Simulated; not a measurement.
## CuPb: reading a single point

```
CELL_PARAMETERS angstrom
5.88221 0.00000 0.00000
-0.29371 6.02680 0.00000
-1.29621 -1.81069 5.89517
ATOMIC_POSITIONS crystal
Pb 0.19800 0.10100 0.28600
Pb 0.80200 0.89900 0.71400
Cu 0.67500 0.79400 0.16600
Cu 0.32500 0.20600 0.83400
Pb 0.87700 0.30300 0.04900
Pb 0.12300 0.69700 0.95100
Cu 0.28100 0.65300 0.48900
Cu 0.71900 0.34700 0.51100
```

The numbers come from plane-wave PAW DFT: r2SCAN, no spin polarisation, 500 eV, 3×3×3 (shifted by 0, 0.5, 0 steps) k points, cold occupations (width 0.0503 eV). Nothing was relaxed.

Forces: The largest is on Pb1 (and as large on other atoms): 4.91 eV/Å, components (1.83, 0.40, 4.54). It makes 136° with the line to a nearest neighbour, Pb6 at 2.69 Å, pointing away from it.
Formation energy: 1.05 eV an atom against the elements' usual phases (free molecules for gases, crystals otherwise, with no correction for O₂ or N₂), so at this geometry it isn't bound against them. Relaxing would lower it.
Charges: Bader charges in e: Cu -0.01, Pb -0.01 to +0.03. In the mean Pb gives up most and Cu takes most.
Stress: The pressure is 0.2 GPa (compression positive), so with the atoms held at these fractions the cell is close to zero pressure; the forces are large, so a full relaxation may end otherwise. The principal stresses -7.5, 3.0, 5.0 GPa differ, so its shape would change too.
Contacts: Pb–Pb at 2.69 Å: least valence density 0.42 e/Å³ and ELF 0.34 there. Cu–Pb at 3.18 Å: least valence density 0.13 e/Å³ and ELF 0.23 there. Cu–Cu at 3.24 Å: least valence density 0.09 e/Å³ and ELF 0.20 there. These are pseudo-fields; inside the PAW spheres they differ from the all-electron ones.
Electronic structure: It is a metal, with about 3.6 states/eV a cell as the mean within 0.25 eV of the Fermi level, mostly Pb p (55 %) and Cu s (21 %).

Origin: a known structure type with other elements, at an estimated volume, so it need not be a known compound. Caveats: the k mesh is coarse if the cell is a metal; atoms or cell far from equilibrium.

The run behind this (8 atoms in its input) took 63 s of wall time on one thread (processor not recorded). The program was a development build.
